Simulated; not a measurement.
Computed with DFT PBE, scalar-relativistic, plane waves, PAW. Cutoff 420 eV, Γ-centred meshes of about 0.25 Å⁻¹ or finer for metals and 0.3 Å⁻¹ for insulators (2π included), Gaussian smearing. No spin polarisation.

Relaxed structures of Mg5SiN2, with energies over the first row. Coordination counts Mg or Si atoms around N (for each partner element, those within 1.25 times its shortest distance or 1.15 times the sum of covalent radii, where it is the nearest in units of that sum or under 1.3; a plus sign parts groups by distance over the sum of covalent radii; a slash parts the counts of unlike sites).

```
#  form                                   sites  V (Å³/atom)  coordination  ΔE (meV/atom)
1  Cmcm              Mg 8f, 8f, 4c; Si 4c; N 8f         17.8           N 5              0
2  P3m1  Mg 1b, 1b, 1c, 1a, 1a; Si 1a; N 1b, 1c         16.4         N 5/7             78
```

A further structure, relaxed alike:

```
Mg Si N
1.0
    -1.97663    1.97663    8.37801
     1.97663   -1.97663    8.37801
     1.97663    1.97663   -8.37801
Mg Si N
5 1 2
Cartesian
  1.9766 0.0000 6.9153
  0.0000 1.9766 6.2350
  1.9766 0.0000 1.4628
  0.0000 1.9766 2.1430
  1.9766 0.0000 4.1890
  0.0000 0.0000 0.0000
  0.0000 0.0000 5.5329
  0.0000 0.0000 11.2231
```

Task: Place it among the others.

Result: It is the highest, 109 meV/atom above row 1, with space group I-4m2 (No. 119) and 16.4 Å³/atom. Counting Mg or Si atoms around N, this cell has N 2+4 and row 1 has N 5. Mg on a site of symmetry 2mm is surrounded by 2 N at 2.41 Å, 2 Si at 2.46 Å and 5 Mg at 2.73–2.88 Å; Mg on a second site of symmetry 2mm has 2 N at 2.10 Å, 4 Mg at 2.88 Å and 2 Si at 2.92 Å; Si has 4 Mg at 2.46 Å and 4 Mg at 2.92 Å; around N lie 2 Mg at 2.10 Å and 4 Mg at 2.39–2.41 Å; 1 more site not described.

Trial moments fell under 0.15 μB along the way in Cmcm, P3m1 and I-4m2; another start might hold them. With atoms moved at random, row 2 went lower on a coarse mesh, which no converged run confirmed. Other cells relaxed within their symmetry can be saddle points.

Wall-clock times with 8 to 16 atoms in the input, where recorded: PBE single point (6 runs), 19 s to 1.8 min each; PBE cell relaxation (3 runs), 2.1 to 9.6 min each. They ran on one thread of Intel Xeon Platinum 8259CL (Skylake/Cascade Lake). Launch command: `dft run input.yaml --threads 1 --pin off --max-ram 2560MiB --backend cpu --events-out ev --progress --plain --runs-dir out`. This isn't a like-for-like benchmark. The hosts were shared, so the times are rough. The program was a development build.
